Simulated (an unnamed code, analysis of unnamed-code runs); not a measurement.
## Optical absorption band of the F centre in CaO (r2SCAN)

Aim: the optical absorption band of the F centre in CaO, to be set beside the measurement. Set-up: r2SCAN, 64-site cell, r2SCAN lattice, 500 eV, k: the zone centre alone. The model is a cell of 64 host atoms with 1 O taken out. The excitation energy is a difference of total energies with one electron moved up within one spin channel. A meta-GGA costs about twice a GGA and mends lattice constants and part of the gap.

What was measured. Vertical absorption energy: 3.1 eV, by optical absorption (quoted in “Electronic Structure of the F Center in the Alkaline Earth Oxides”, 1976, T. M. Wilson and R. F. Wood, quoting earlier work (1968)). The calculation is set beside it at the end.

Method: plane-wave PAW DFT, r2SCAN; relaxation of all atoms of a defect supercell, in the unnamed code.

**1. Starting point**

The cell holds 63 atoms: 32 Ca and 31 O. Its edges and angles: a = 9.590 Å, b = 9.590 Å, c = 9.590 Å, α = 90.0°, β = 90.0°, γ = 90.0°. It derives from CaO (space group Fm-3m). Nearest the centre at fractional (0.250, 0.500, 0.500): Ca12 at 2.40 Å, Ca27 at 2.40 Å, Ca28 at 2.40 Å, Ca19 at 2.40 Å, Ca25 at 2.40 Å, Ca56 at 2.40 Å, O14 at 3.39 Å, O8 at 3.39 Å.

The host's primitive cell comes from a first run (plane-wave PAW DFT, r2SCAN; relaxation of the host's cell and atoms): vectors of 3.390, 3.390 and 3.390 Å. That is 13.78 Å³ an atom. The supercell is built on it.

**2. Relaxation, charge 0**

Every later number rests on the structure around the defect, so the atoms are relaxed at the host's lattice first.

The input, relax/input.yaml:

```yaml
relax:
  f_tol: 0.02
  max_steps: 80
  escape_saddle: false
crystal:
  lattice:
    - [9.58967737, 0.0, 0.0]
    - [0.0, 9.58967737, 0.0]
    - [0.0, 0.0, 9.58967737]
  atoms:
    - { symbol: Ca, position: [0.0, 0.0, 0.0] }
    - { symbol: Ca, position: [0.0, 0.25, 0.25] }
    - { symbol: Ca, position: [0.25, 0.0, 0.25] }
    - { symbol: Ca, position: [0.25, 0.25, 0.0] }
    - { symbol: O, position: [0.0, 0.0, 0.25] }
    - { symbol: O, position: [0.0, 0.25, 0.0] }
    - { symbol: O, position: [0.25, 0.0, 0.0] }
    - { symbol: O, position: [0.25, 0.25, 0.25] }
    - { symbol: Ca, position: [0.0, 0.0, 0.5] }
    - { symbol: Ca, position: [0.0, 0.25, 0.75] }
    - { symbol: Ca, position: [0.25, 0.0, 0.75] }
    - { symbol: Ca, position: [0.25, 0.25, 0.5] }
    - { symbol: O, position: [0.0, 0.0, 0.75] }
    - { symbol: O, position: [0.0, 0.25, 0.5] }
    - { symbol: O, position: [0.25, 0.0, 0.5] }
    - { symbol: O, position: [0.25, 0.25, 0.75] }
    - { symbol: Ca, position: [0.0, 0.5, 0.0] }
    - { symbol: Ca, position: [0.0, 0.75, 0.25] }
    - { symbol: Ca, position: [0.25, 0.5, 0.25] }
    - { symbol: Ca, position: [0.25, 0.75, 0.0] }
    - { symbol: O, position: [0.0, 0.5, 0.25] }
    - { symbol: O, position: [0.0, 0.75, 0.0] }
    - { symbol: O, position: [0.25, 0.5, 0.0] }
    - { symbol: O, position: [0.25, 0.75, 0.25] }
    - { symbol: Ca, position: [0.0, 0.5, 0.5] }
    - { symbol: Ca, position: [0.0, 0.75, 0.75] }
    - { symbol: Ca, position: [0.25, 0.5, 0.75] }
    - { symbol: Ca, position: [0.25, 0.75, 0.5] }
    - { symbol: O, position: [0.0, 0.5, 0.75] }
    - { symbol: O, position: [0.0, 0.75, 0.5] }
    - { symbol: O, position: [0.25, 0.75, 0.75] }
    - { symbol: Ca, position: [0.5, 0.0, 0.0] }
    - { symbol: Ca, position: [0.5, 0.25, 0.25] }
    - { symbol: Ca, position: [0.75, 0.0, 0.25] }
    - { symbol: Ca, position: [0.75, 0.25, 0.0] }
    - { symbol: O, position: [0.5, 0.0, 0.25] }
    - { symbol: O, position: [0.5, 0.25, 0.0] }
    - { symbol: O, position: [0.75, 0.0, 0.0] }
    - { symbol: O, position: [0.75, 0.25, 0.25] }
    - { symbol: Ca, position: [0.5, 0.0, 0.5] }
    - { symbol: Ca, position: [0.5, 0.25, 0.75] }
    - { symbol: Ca, position: [0.75, 0.0, 0.75] }
    - { symbol: Ca, position: [0.75, 0.25, 0.5] }
    - { symbol: O, position: [0.5, 0.0, 0.75] }
    - { symbol: O, position: [0.5, 0.25, 0.5] }
    - { symbol: O, position: [0.75, 0.0, 0.5] }
    - { symbol: O, position: [0.75, 0.25, 0.75] }
    - { symbol: Ca, position: [0.5, 0.5, 0.0] }
    - { symbol: Ca, position: [0.5, 0.75, 0.25] }
    - { symbol: Ca, position: [0.75, 0.5, 0.25] }
    - { symbol: Ca, position: [0.75, 0.75, 0.0] }
    - { symbol: O, position: [0.5, 0.5, 0.25] }
    - { symbol: O, position: [0.5, 0.75, 0.0] }
    - { symbol: O, position: [0.75, 0.5, 0.0] }
    - { symbol: O, position: [0.75, 0.75, 0.25] }
    - { symbol: Ca, position: [0.5, 0.5, 0.5] }
    - { symbol: Ca, position: [0.5, 0.75, 0.75] }
    - { symbol: Ca, position: [0.75, 0.5, 0.75] }
    - { symbol: Ca, position: [0.75, 0.75, 0.5] }
    - { symbol: O, position: [0.5, 0.5, 0.75] }
    - { symbol: O, position: [0.5, 0.75, 0.5] }
    - { symbol: O, position: [0.75, 0.5, 0.5] }
    - { symbol: O, position: [0.75, 0.75, 0.75] }
basis:
  ecutwfc: 500
  xc_grid: 2
hamiltonian:
  xc: r2scan
kpoints:
  mp_grid: { grid: [1, 1, 1] }
magnetization:
  spin_polarized: true
  initial_magnetization: 0
  spin_locking: { lock_magnetization: hard }
scf:
  occupations: { method: fermi_dirac, width: 0.01 }
  max_iter: 120
output:
  forces: true
checkpoint:
  write: "../relax.run"
  compress: false
  write_wavefunctions: true
  write_every: 100000
```

The run is started by

```sh
$ dft run input.yaml --threads 2 --pin off --max-ram 3768MiB --backend cpu --events-out ev --progress --plain --runs-dir out
```

Numbers of over 12 decimals in the logs are rounded to 6 here.

Log:

```text
[... repeated set-up lines and file paths are left out, and long positions are rounded to six places ...]
Engine: dft, x86_64-unknown-linux-gnu
Pseudopotentials: kind: paw
Pseudopotential: Ca, paw, valence charge 10, recommended cutoff 500 eV (meta_gga), Ca.paw
Pseudopotential: O, paw, valence charge 6, recommended cutoff 500 eV (meta_gga), O.paw
Functional definition: r2SCAN
  parameter k0 = 0.174
  parameter k1 = 0.065
  parameter a1 = 4.9479
  exchange = r2scan_x(k0 = k0, k1 = k1, a1 = a1)
  correlation = r2scan_c
Crystal: 63 atoms, lattice volume = 881.885 Å³
Basis set: ecut = 500 eV, 22335 PW (Γ), exchange–correlation on 144×144×144 points (8 copies of the dense FFT grid, shifted against one another)
Bands: 316, of which v1, the nominal top of the filled ones, is band 253 counted from 1 (252 counted from 0)
Symmetry: 48 space group operations
Space group: Pm-3m (ITA 221), of the structure as read, at distance tolerance 9.6e-5 Å
k-points: 1
Non-local potential: Ca, projectors of the file, l = 0: 3, l = 1: 2, l = 2: 2
Non-local potential: O, projectors of the file, l = 0: 2, l = 1: 2, l = 2: 1
PAW form: soft (Blöchl's): semilocal exchange-correlation on the pseudo side does not see the compensation charge
PAW frozen core: Ca, regenerated for the run's functional (the file was generated under x = pbe(κ = 0.804, μ = 0.219515), c = pbe(β = 0.066725))
PAW frozen core: O, regenerated for the run's functional (the file was generated under x = pbe(κ = 0.804, μ = 0.219515), c = pbe(β = 0.066725))
PAW one-centre angular grid: Ca, 302 points (default); XC on 160 Gauss nodes
PAW one-centre angular grid: O, 302 points (default); XC on 160 Gauss nodes
Initial density: superposition of atomic densities (chi_scale 0.1, normalization cell, long waves kept (reshape's long-wave potential 0.39 eV rms))
Initial wavefunctions: pseudopotential atomic-orbital guess
Functional: x = r2scan, c = r2scan; τ floored in thin density (d = 2e-4 eV/Å³)
SCF iter   1: F=—  HF=-76041.647141 eV  |F-HF|=—  |Δ(HF+E_count)|=         —  Δρ=4.31e-2 (↑4.31e-2 ↓4.31e-2)  dr2=6.16e1  dr2_τ=4.05e-1  dr2_m=0.00e0  M=0.000 μB ∫|m|=0.000 μB  β_m=0.30  ethr=3.10e-3  ⟨swp⟩=7.0  Hψ=1324  notcnv=0  defer=35
preconditioner: auto → Resta (q_TF=auto, 2.487 Å⁻¹)  ε∞=3.2  [insulator: Δε(μ)=2.336 eV  Ē_g=17.675 eV  σ=0.010 eV  W_gap=1.00  n_scr=250 (ndim 8)  ℏωp=26.3 eV  f_vac=0.000  D(μ)=0.00/eV (n_scr^D=0)  ε∞_Penn≈3.2]
spin=Collinear: Resta preconditioning applied to the charge; magnetization (m = ρ↑ − ρ↓) channel mixes plain (no charge-response kernel on spin).
SCF iter   2: F=—  HF=-76035.071221 eV  |F-HF|=—  |Δ(HF+E_count)|=    6.58e0  Δρ=1.90e-2 (↑1.90e-2 ↓1.90e-2)  dr2=1.40e1  dr2_τ=2.83e-1  dr2_m=0.00e0  M=0.000 μB ∫|m|=0.000 μB  β_m=0.39  ethr=3.10e-3  ⟨swp⟩=3.0  Hψ=623  notcnv=0  defer=57
SCF iter   3: F=—  HF=-76034.427959 eV  |F-HF|=—  |Δ(HF+E_count)|=   6.43e-1  Δρ=1.02e-2 (↑1.02e-2 ↓1.02e-2)  dr2=4.05e0  dr2_τ=6.91e-2  dr2_m=0.00e0  M=0.000 μB ∫|m|=0.000 μB  β_m=0.60  ethr=2.77e-3  ⟨swp⟩=4.0  Hψ=631  notcnv=0  defer=54
SCF iter   4: F=—  HF=-76035.547042 eV  |F-HF|=—  |Δ(HF+E_count)|=    1.12e0  Δρ=2.56e-3 (↑2.56e-3 ↓2.56e-3)  dr2=1.95e-1  dr2_τ=5.18e-3  dr2_m=0.00e0  M=0.000 μB ∫|m|=0.000 μB  β_m=0.76  ethr=8.00e-4  ⟨swp⟩=2.0  Hψ=626  notcnv=0  defer=54
SCF iter   5: F=—  HF=-76035.603925 eV  |F-HF|=—  |Δ(HF+E_count)|=   5.69e-2  Δρ=8.55e-4 (↑8.55e-4 ↓8.55e-4)  dr2=2.08e-2  dr2_τ=8.47e-4  dr2_m=0.00e0  M=0.000 μB ∫|m|=0.000 μB  β_m=0.69  ethr=3.85e-5  ⟨swp⟩=2.0  Hψ=482  notcnv=0  defer=54
SCF iter   6: F=—  HF=-76035.601628 eV  |F-HF|=—  |Δ(HF+E_count)|=   2.30e-3  Δρ=2.64e-4 (↑2.64e-4 ↓2.64e-4)  dr2=1.76e-3  dr2_τ=8.10e-5  dr2_m=0.00e0  M=0.000 μB ∫|m|=0.000 μB  β_m=0.74  ethr=4.11e-6  ⟨swp⟩=2.0  Hψ=396  notcnv=0  defer=54
SCF iter   7: F=—  HF=-76035.604101 eV  |F-HF|=—  |Δ(HF+E_count)|=   2.47e-3  Δρ=6.13e-5 (↑6.13e-5 ↓6.13e-5)  dr2=7.68e-5  dr2_τ=3.38e-6  dr2_m=0.00e0  M=0.000 μB ∫|m|=0.000 μB  β_m=0.87  ethr=3.48e-7  ⟨swp⟩=2.0  Hψ=396  notcnv=0  defer=54
SCF iter   8: F=-76035.604159 eV  HF=-76035.604165 eV  |F-HF|=5.62e-6  |Δ(HF+E_count)|=   6.41e-5  Δρ=1.77e-5 (↑1.77e-5 ↓1.77e-5)  dr2=9.60e-6  dr2_τ=2.84e-7  dr2_m=0.00e0  M=0.000 μB ∫|m|=0.000 μB  ethr=1.98e-9  ⟨swp⟩=4.0  Hψ=846  notcnv=0
SCF 1 converged in 8 iterations: F = -76035.604159 eV  dr2 = 9.60e-6
  greatest PAW one-centre occupation: 0.995 electrons in one spin orbital (limit 2), on the Ca atom at site 24 (counted from 0), in its partial waves of l = 0
relax step   1: F+E_penalty+E_count = -76035.60415912 eV  Δ(F+E_penalty+E_count) = +0.000e0 eV  max|allowed force component| = 6.386e-1 eV/Å  Δτ_max = 0.0000 Å  (8 SCF iters, dr2 threshold 1.00e-5 eV, accepted)
[... the SCF cycles and remarks between the steps are left out from here to the last step ...]
relax step   2: F+E_penalty+E_count = -76035.46094352 eV  Δ(F+E_penalty+E_count) = +1.432e-1 eV  max|allowed force component| = 1.065e0 eV/Å  Δτ_max = 0.1256 Å  (6 SCF iters, dr2 threshold 2.55e-5 eV, rejected (line search))
relax step   3: F+E_penalty+E_count = -76035.70679434 eV  Δ(F+E_penalty+E_count) = -1.026e-1 eV  max|allowed force component| = 1.080e-1 eV/Å  Δτ_max = 0.0612 Å  (8 SCF iters, accepted)
relax step   4: F+E_penalty+E_count = -76035.71238623 eV  Δ(F+E_penalty+E_count) = -5.592e-3 eV  max|allowed force component| = 5.472e-3 eV/Å  Δτ_max = 0.0051 Å  (6 SCF iters, dr2 threshold 7.29e-7 eV, accepted)
iter 1 solved again at ethr=3.37e-11 eV; its pass at ethr=3.10e-3 eV (dr2=1.71e-7 eV) is discarded
SCF iter   1: F=—  HF=-76035.712386 eV  |F-HF|=—  |Δ(HF+E_count)|=         —  Δρ=2.96e-6 (↑2.96e-6 ↓2.96e-6)  dr2=1.70e-7  dr2_τ=7.18e-9  dr2_m=0.00e0  M=0.000 μB ∫|m|=0.000 μB  β_m=0.30  ethr=3.37e-11  ⟨swp⟩=1.0  Hψ=876  notcnv=0  defer=54
SCF iter   2: F=-76035.712386 eV  HF=-76035.712386 eV  |F-HF|=1.62e-8  |Δ(HF+E_count)|=   1.90e-8  Δρ=1.78e-6 (↑1.78e-6 ↓1.78e-6)  dr2=4.78e-8  dr2_τ=2.41e-9  dr2_m=0.00e0  M=0.000 μB ∫|m|=0.000 μB  ethr=1.98e-11  ⟨swp⟩=1.0  Hψ=704  notcnv=0
SCF 5 converged in 2 iterations: F = -76035.712386 eV  dr2 = 4.78e-8
relax step   5: F+E_penalty+E_count = -76035.71238630 eV  Δ(F+E_penalty+E_count) = -6.107e-8 eV  max|allowed force component| = 5.477e-3 eV/Å  Δτ_max = 0.0000 Å  (2 SCF iters, accepted)
NSCF: frozen V_eff on 1 k-points
the band table was solved once a step of the walk had ended and its energy, with any forces and stress, was formed, with the checks that follow a solve (1289 applications of the Hamiltonian). They found nothing against the state; [...]
iter 1 solved again at ethr=9.48e-12 eV; its pass at ethr=3.10e-3 eV (dr2=4.80e-8 eV) is discarded
SCF iter   1: F=—  HF=-76035.712386 eV  |F-HF|=—  |Δ(HF+E_count)|=         —  Δρ=1.78e-6 (↑1.78e-6 ↓1.78e-6)  dr2=4.77e-8  dr2_τ=2.41e-9  dr2_m=0.00e0  M=0.000 μB ∫|m|=0.000 μB  β_m=0.30  ethr=9.48e-12  ⟨swp⟩=1.0  Hψ=876  notcnv=0
SCF iter   2: F=-76035.712386 eV  HF=-76035.712386 eV  |F-HF|=1.31e-8  |Δ(HF+E_count)|=   9.63e-9  Δρ=1.26e-6 (↑1.26e-6 ↓1.26e-6)  dr2=2.30e-8  dr2_τ=1.16e-9  dr2_m=0.00e0  M=0.000 μB ∫|m|=0.000 μB  ethr=9.43e-12  ⟨swp⟩=2.0  Hψ=573  notcnv=0
SCF 6 converged in 2 iterations: F = -76035.712386 eV  dr2 = 2.30e-8
NSCF: frozen V_eff on 1 k-points
the band table was solved once a step of the walk had ended and its energy, with any forces and stress, was formed, with the checks that follow a solve (1028 applications of the Hamiltonian). They found nothing against the state; [...]
SCF converged after 2 iterations
Magnetization: 0.0000 μB (253.0000 up, 253.0000 down)
Absolute magnetization: 0.0000 μB (∫|ρ↑−ρ↓|)
Spin contamination: 0.0000 ħ² per cell (⟨S²⟩ above its minimum at these occupations)
Per-site moments (μB) at R_I (Å): [(0.0, 0.987195), (0.0, 0.987317), (0.0, 0.983648), [... 60 left out ...]
Free energy (F): -76035.712386 eV
Harris-Foulkes:  -76035.712386 eV  (|F-HF|=1.31e-8)
Internal energy: -76035.712386 eV  (E = F + TS)
E sigma→0 (E₀):  -76035.712386 eV
Fermi energy:    10.961385 (↑ 10.961385, ↓ 10.961385) eV
--- Per-component energies (eV) ---
  E_band       = -3652.184861
  E_kinetic    = 14460.909832
  E_local      = -28665.719763  (includes V_loc(G=0)·N_el)
  E_nonlocal   = 3488.053406
  E_hartree    = 9579.603527
  E_xc         = -6721.708303
  E_vxc        = -9582.206228  (∫ρ·V_xc dr)
  E_paw        = -32598.388026  (= ΣΔE_a)
  E_vpaw       = -3101.423916  (= ΣTr[D̂ρ^β])
  E_aug_tail   = 0.031400  (compensation charges beyond the density's cutoff)
  E_vtau       = 588.961948  (kinetic-family band-sum trace: ∫τ·v_τ [+ j·A + Jᵃ·Aᵃ] dr)
  E_ewald      = -35570.443001
  E_core_change = -8.051457  (= ΣΔE_core)
  E_smearing   = -0.000000  (= −TS)
  E_closure    = 0.000000  (closes the sum)
  Σ components = -76035.712386   (vs F -76035.712386, Δ=0.00e0)
--- Forces (eV/Å), atoms counted from 1 ---
  atom   1  Ca    -0.00029708    -0.00000000     0.00000000
  atom   2  Ca    -0.00235193    -0.00235193    -0.00235193
  [... 5 atoms left out ...]
  atom   8  O     -0.00000000     0.00547230     0.00547230
  [... 3 atoms left out ...]
  atom  12  Ca    -0.00000000     0.00060175     0.00000000
  [... 1 atom left out ...]
  atom  14  O      0.00547230     0.00547230     0.00000000
  [... 4 atoms left out ...]
  atom  19  Ca     0.00000000     0.00000000     0.00060175
  [... 4 atoms left out ...]
  atom  24  O      0.00000000    -0.00547230     0.00547230
  atom  25  Ca     0.00060175     0.00000000    -0.00000000
  [... 1 atom left out ...]
  atom  27  Ca     0.00000000     0.00000000    -0.00060175
  atom  28  Ca     0.00000000    -0.00060175    -0.00000000
  [... 2 atoms left out ...]
  atom  31  O      0.00000000    -0.00547230    -0.00547230
  [... 24 atoms left out ...]
  atom  56  Ca    -0.00060175    -0.00000000     0.00000000
  [... 7 atoms left out ...]
  max |Σ_I F_I| component: 5.20e-18 eV/Å
--- Band table (eV) ---
  k-point 0 ↑: bands = ["-31.7055", "-31.6455", "-31.6455", "-31.6350", [... 308 left out ...] "15.8232", "15.8232", "15.8232", "15.8461"]
  k-point 0 ↓: bands = ["-31.7055", "-31.6455", "-31.6455", "-31.6350", [... 308 left out ...] "15.8232", "15.8232", "15.8232", "15.8461"]
--- Relaxed structure (5 steps of the walk, 4 accepted, 0 SCFs on fresh bases) ---
  F+E_penalty+E_count = -76035.71238630 eV   max|allowed force component| = 5.477e-3 eV/Å
  atoms:
    - { symbol: Ca, position: [-0.000440, 0, 0] }
    - { symbol: Ca, position: [0.000416, 0.250416, 0.250416] }
    [... 5 atoms left out ...]
    - { symbol: O, position: [0.25, 0.249123, 0.249123] }
    [... 3 atoms left out ...]
    - { symbol: Ca, position: [0.25, 0.244019, 0.5] }
    [... 1 atom left out ...]
    - { symbol: O, position: [-0.000877, 0.249123, 0.5] }
    [... 4 atoms left out ...]
    - { symbol: Ca, position: [0.25, 0.5, 0.244019] }
    [... 4 atoms left out ...]
    - { symbol: O, position: [0.25, 0.750877, 0.249123] }
    - { symbol: Ca, position: [-0.005981, 0.5, 0.5] }
    [... 1 atom left out ...]
    - { symbol: Ca, position: [0.25, 0.5, 0.755981] }
    - { symbol: Ca, position: [0.25, 0.755981, 0.5] }
    [... 2 atoms left out ...]
    - { symbol: O, position: [0.25, 0.750877, 0.750877] }
    [... 24 atoms left out ...]
    - { symbol: Ca, position: [0.505981, 0.5, 0.5] }
    [... 7 atoms left out ...]
```

Run time: 50 s. Hardware: 2 threads of AMD EPYC 9R14 (Zen 4), shared host; peak memory 2.4 GiB; 97 s of CPU time.

Relaxation path:

```csv
step,energy less that of the first step (eV),largest force component (eV/Å)
1,0.0000,0.6386
2,0.1432,1.0651
3,-0.1026,0.1080
4,-0.1082,0.0055
5,-0.1082,0.0055
```

Relaxation step 2 was tried and not accepted.

The run keeps the 48 symmetry operations that it works with, so distortions that break them were not tested.

The atoms that moved most (Å):

```csv
atom,dx,dy,dz,length
Ca12,0.000,-0.057,0.000,0.057
Ca27,0.000,0.000,0.057,0.057
Ca28,0.000,0.057,0.000,0.057
Ca19,0.000,0.000,-0.057,0.057
Ca56,0.057,0.000,0.000,0.057
Ca25,-0.057,0.000,0.000,0.057
Ca3,0.000,0.000,-0.013,0.013
Ca4,0.000,-0.013,0.000,0.013
```

Neighbours of the ideal centre at the end:

```csv
atom,distance (Å)
Ca25,2.455
Ca12,2.455
Ca19,2.455
Ca27,2.455
Ca28,2.455
Ca56,2.455
O31,3.402
O30,3.402
O60,3.402
O61,3.402
O29,3.402
O21,3.402
O24,3.402
O8,3.402
O14,3.402
O16,3.402
```

Read from the output:

```yaml
free_energy: -76035.7124 eV
spin_contamination: 0
```

(Continued in part 2 of 2.)

[Logs are printed without paths, hosts, clocks, repeated set-up lines and the standing remarks that a program may print on its own settings, such as how far it seeks lower states.]

[Hosts, paths, dates, database ids (printed as entryN), source tags and the programs' standing remarks are cut or masked in the printed files.]

[For some hosts the program warned that the k-mesh of the response run may be too coarse for force constants and the static dielectric constant; such warnings are not shown here.]
